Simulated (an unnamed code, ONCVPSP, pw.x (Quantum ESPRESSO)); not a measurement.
Equation-of-state test of one ONCV potential (promethium)

Pm (Z = 61), optimised norm-conserving Vanderbilt (ONCV), made with ONCVPSP 4.0.1.1 (patched build) (LDA (Perdew-Wang 92), scalar-relativistic). Core [Kr] 4d10, reference 4f4.5 5s2 5p6 5d0.5 6s2. Waves: 5s+6s: rc 2.20 bohr, ncon 4, nbas 8, qcut 6.1 1/bohr, 3 projectors, debl 0.3 Ha; 5p: rc 2.20 bohr, ncon 4, nbas 8, qcut 7.2 1/bohr, 1 projector; 5d: rc 4.00 bohr, ncon 3, nbas 8, qcut 2.4 1/bohr, 1 projector; 4f: rc 1.60 bohr, ncon 4, nbas 9, qcut 11.8 1/bohr, 1 projector. Local part: polynomial inside 1.40 bohr (lpopt 3, dvloc0 0 Ha). Core correction: Teter function, fcfact 1.75, rcfact 1.25.

Crystal test: sc Pm in pw.x 7.5, no spin, 13³ k-points, Fermi–Dirac smearing 0.01 Ry, cutoffs 140/560 Ry. The reference is all-electron LAPW (unnamed code) with the same functional, mesh and smearing; V0 and B0 come from Birch–Murnaghan fits to the pressures at five volumes. Errors are pseudo minus all-electron; Δ is the rms difference of the E(V) curves that follow from these fits, minima aligned, over ±6 % about the mean V0. Mesh and smearing are coarse, so the numbers serve the comparison and aren't converged zero-temperature values; the lattice is a test structure that the element need not adopt. Spin polarisation and strong correlation are left out, which matters for this element.

All-electron: a0 = 2.518 Å (V0 = 15.97 Å³/atom), B0 = 171.4 GPa.

Question: How far does the potential miss the all-electron equation of state?

Answer: converged, but broken (pressure over 100 GPa off). The pressure does not cross zero within the volumes sampled, so no fit is given. The largest radius (4.00 bohr) exceeds half the bond length (2.38 bohr), so the spheres overlap, which is one possible source of error among others. The pseudo pressure rises with volume over the whole range, a mechanical instability. Note: ghosts flagged at negative energy: d at -1465.1 eV; GHOST(+) flagged for s at 201.9 eV. A true bound ghost makes a file unfit for plane-wave use. Atomic configuration tests: tests left out (the all-electron energies of this program are off by 10 to 40 meV for near-neutral 4f atoms). A pressure error of this size marks a broken potential; the numbers have no physical meaning.

```json
{"V (Å³/atom)": "15.141", "P all-electron (GPa)": "10.97", "P pseudo (GPa)": "-457.27"}
{"V (Å³/atom)": "15.540", "P all-electron (GPa)": "5.22", "P pseudo (GPa)": "-455.09"}
{"V (Å³/atom)": "15.938", "P all-electron (GPa)": "0.36", "P pseudo (GPa)": "-449.33"}
{"V (Å³/atom)": "16.336", "P all-electron (GPa)": "-3.61", "P pseudo (GPa)": "-438.99"}
{"V (Å³/atom)": "16.735", "P all-electron (GPa)": "-6.78", "P pseudo (GPa)": "-425.46"}
```

Question: At the middle volume, how do free energy and pressure move when the wave cutoff is lowered (ecutrho kept at four times it)?

Answer:

| cutoff (Ry) | shift of F (meV/atom) | shift of P (GPa) |
| --- | --- | --- |
| 63 | +18450.3 | -182.01 |
| 84 | +7488.9 | -2.30 |
| 112 | +2034.6 | -60.37 |

The run at the middle volume (84 k-points, 9 iterations) took about 1.8 min on one core of a shared host (Neoverse-N1, 64 threads, 124 GiB, load 58).
